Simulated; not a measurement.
# NiAs-type ZrP

The computed numbers are results of PBE, scalar-relativistic (no spin polarisation) in a plane-wave PAW code at 420 eV, Γ-centred 10×10×6 mesh, 0.05 eV Gaussian smearing; PAW files: the program's generated set soft_2.

```
CELL_PARAMETERS angstrom
3.69152 0.00000 0.00000
-1.84576 3.19695 0.00000
0.00000 0.00000 6.48848
ATOMIC_POSITIONS crystal
Zr 0.00000 0.00000 0.00000
Zr 0.00000 0.00000 0.50000
P 0.33333 0.66667 0.25000
P 0.66667 0.33333 0.75000
```

This is a trial structure; measured cells of the compound in the Crystallography Open Database are in space group Fm-3m (rock salt).

The cell has space group P6_3/mmc (read at 0.01 Å). In it the stress is 0.00, 0.00, 0.00, 0.00, 0.00, 0.00 GPa and the largest force component 0.000 eV/Å. Each change below starts from this cell, without further relaxation. Stress is in GPa, positive in compression, in the order xx, yy, zz, yz, xz, xy; energies are counted from the cell above and are free energies with the smearing's entropy, which match forces and stress in a metal.

**Question.** One atom was moved along a Cartesian axis, and these forces appeared. Which atom, and about how far?
```tsv
atom	Fx (eV/Å)	Fy	Fz
Zr1	0.034	0.000	0.000
Zr2	-0.882	0.000	0.000
P3	0.424	-0.064	-0.057
P4	0.424	0.064	0.057
```

**Answer.** Atom 2 (Zr) is moved by 0.12 Å along x; the energy changes by 52.8 meV per cell.

**Question.** What happens when atom 1 (Zr) is moved by 0.12 Å along y?

**Answer.** The energy changes by 52.8 meV per cell, and the force on it along the shift is -0.882 eV/Å (−F/u = 7.35 eV/Å²). Stress: 0.17, 0.36, 0.46, 0.38, 0.00, 0.00.
```
atom  Fx (eV/Å)      Fy      Fz
 Zr1      0.000  -0.882  -0.012
 Zr2      0.000   0.035   0.003
  P3      0.000   0.488   0.062
  P4      0.000   0.360  -0.053
```
In a harmonic crystal the energy would rise by −½F·u = ½ × 7.35 × 0.12² eV = 52.9 meV, which matches.

**Question.** What stress follows from an engineering strain of -1 % in xz, atoms carried along?

**Answer.** 0.01, 0.01, 0.02, 0.00, 1.06, 0.00 GPa; the energy changes by 2.5 meV per cell.
The change of the stress over the strain gives a clamped-atom stiffness of about 106 GPa for this component.
In a harmonic crystal the energy would rise by V(½Cε² − σ₀ε), with σ₀ the stress of the unstrained cell, = 2.5 meV, which matches.

**Question.** What stress follows from an engineering strain of -2 % in zz, atoms carried along?

**Answer.** 2.38, 2.38, 5.11, 0.00, 0.00, 0.00 GPa; the energy changes by 23.6 meV per cell.
The change of the stress over the strain gives a clamped-atom stiffness of about 256 GPa for this component, a secant value that lies under the elastic constant in tension and over it in compression, by several per cent for each per cent of strain.
In a harmonic crystal the energy would rise by V(½Cε² − σ₀ε), with σ₀ the stress of the unstrained cell, = 24.4 meV, close to the run's value; the rest has the sign of the anharmonic part, which a secant stiffness overstates.

**Question.** All atoms and the cell are disturbed at random:
```
CELL_PARAMETERS angstrom
3.61039 0.01274 0.00811
-1.79416 3.23764 0.02100
0.01425 0.05085 6.53786
ATOMIC_POSITIONS crystal
Zr 0.97071 0.99351 0.99350
Zr 0.99103 0.97991 0.51068
P 0.34402 0.66112 0.24802
P 0.69424 0.36545 0.74780
```
Give the energy change, the stress and the forces.

**Answer.** 238.8 meV per cell; stress 1.52, 0.67, 0.87, -2.89, -0.67, -0.44 GPa.
| atom | Fx (eV/Å) | Fy | Fz |
| --- | --- | --- | --- |
| Zr1 | 0.963 | 0.438 | 0.747 |
| Zr2 | 0.232 | 0.963 | -1.300 |
| P3 | -0.655 | -0.283 | 0.243 |
| P4 | -0.540 | -1.119 | 0.311 |

**Question.** All atoms and the cell are disturbed at random:
```xyz
4
Lattice="3.7024 0.0030 0.0439 -1.8486 3.2470 -0.0265 0.0772 -0.0091 6.4611" Properties=species:S:1:pos:R:3 pbc="T T T"
Zr   -0.0807    0.0739    0.0997
Zr   -0.0887   -0.1672    3.1694
P     0.0491    2.1559    1.6638
P     2.0899    1.1738    4.7763
```
Give the energy change, the stress and the forces.

**Answer.** 637.3 meV per cell; stress 1.62, 0.19, 4.67, 0.30, -0.59, 0.29 GPa.
| atom | Fx (eV/Å) | Fy | Fz |
| --- | --- | --- | --- |
| Zr1 | 0.906 | -0.393 | -1.506 |
| Zr2 | 1.309 | 1.378 | 0.799 |
| P3 | -1.102 | -0.387 | -0.795 |
| P4 | -1.113 | -0.598 | 1.502 |

Time and hardware: 7 timed runs behind this (PBE single point; inputs of 4 atoms) took 4.1 to 31 s of wall time each (median 20 s), on 2 threads of Arm Neoverse V1. Launch command: `dft run input.yaml --threads 2 --pin off --max-ram 2662MiB --backend cpu --events-out ev --progress --plain --runs-dir out`. The hosts were shared, so the times are rough. The program was a development build.
